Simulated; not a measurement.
The calculation used an electronic-structure code, DFT PBE, scalar-relativistic, plane waves, PAW. All cells share a 420 eV cutoff and Γ-centred k meshes spaced about 0.3 Å⁻¹ or finer (0.25 for metals, 2π included). Collinear spin in cells that started with moments and kept them past the coarse steps, no spin elsewhere.

Temperature and zero-point effects are left out. All come from trial cells, and lower structures may exist.

Problem. These unrelaxed guesses for ScTi3N3 are each relaxed within their symmetry. Order them by the energy at which they end, lowest first.
A.

```xyz
7
Lattice="4.4000 0.0000 0.0000 0.0000 4.4000 0.0000 0.0000 0.0000 4.4000" Properties=species:S:1:pos:R:3 pbc="T T T"
Sc    0.0000    0.0000    0.0000
Ti    2.2000    2.2000    0.0000
Ti    0.0000    2.2000    2.2000
Ti    2.2000    0.0000    2.2000
N     0.0000    2.2000    0.0000
N     2.2000    0.0000    0.0000
N     2.2000    2.2000    2.2000
```

B.

```xyz
7
Lattice="3.1000 0.0000 0.0000 0.0000 3.1000 0.0000 0.0000 0.0000 8.8500" Properties=species:S:1:pos:R:3 pbc="T T T"
Sc    0.0000    0.0000    0.0000
Ti    1.5500    1.5500    6.6375
Ti    0.0000    0.0000    4.4250
Ti    1.5500    1.5500    2.2125
N     0.0000    0.0000    6.6375
N     1.5500    1.5500    0.0000
N     0.0000    0.0000    2.2125
```

C.

```xyz
7
Lattice="3.1222 0.0000 0.0000 0.0000 3.1629 0.0000 0.0000 0.0000 7.7725" Properties=species:S:1:pos:R:3 pbc="T T T"
Sc    0.0000    0.0000    3.8863
Ti    0.0000    0.0000    0.0000
Ti    1.5611    1.5815    2.0753
Ti    1.5611    1.5815    5.6973
N     1.5611    1.5815    0.0000
N     0.0000    0.0000    2.5362
N     0.0000    0.0000    5.2364
```

Solution. B (ends in P4/mmm, 0 meV/atom), C (ends in P4/mmm, 22 meV/atom), A (ends in P4/mmm, 60 meV/atom).

Cells relaxed within their symmetry can be saddle points. Some types were kept out of the candidates beforehand, so the set may lack a known form.

Run times: 6 of the runs behind this (PBE cell relaxation; inputs of 7 atoms) took 34 s to 2.3 min of wall time each (median 79 s), on one thread of Arm Neoverse V1. Launch command: `dft run input.yaml --threads 1 --pin off --max-ram 2560MiB --backend cpu --events-out ev --progress --plain --runs-dir out`. The hosts were shared with other jobs. The program was a development build.
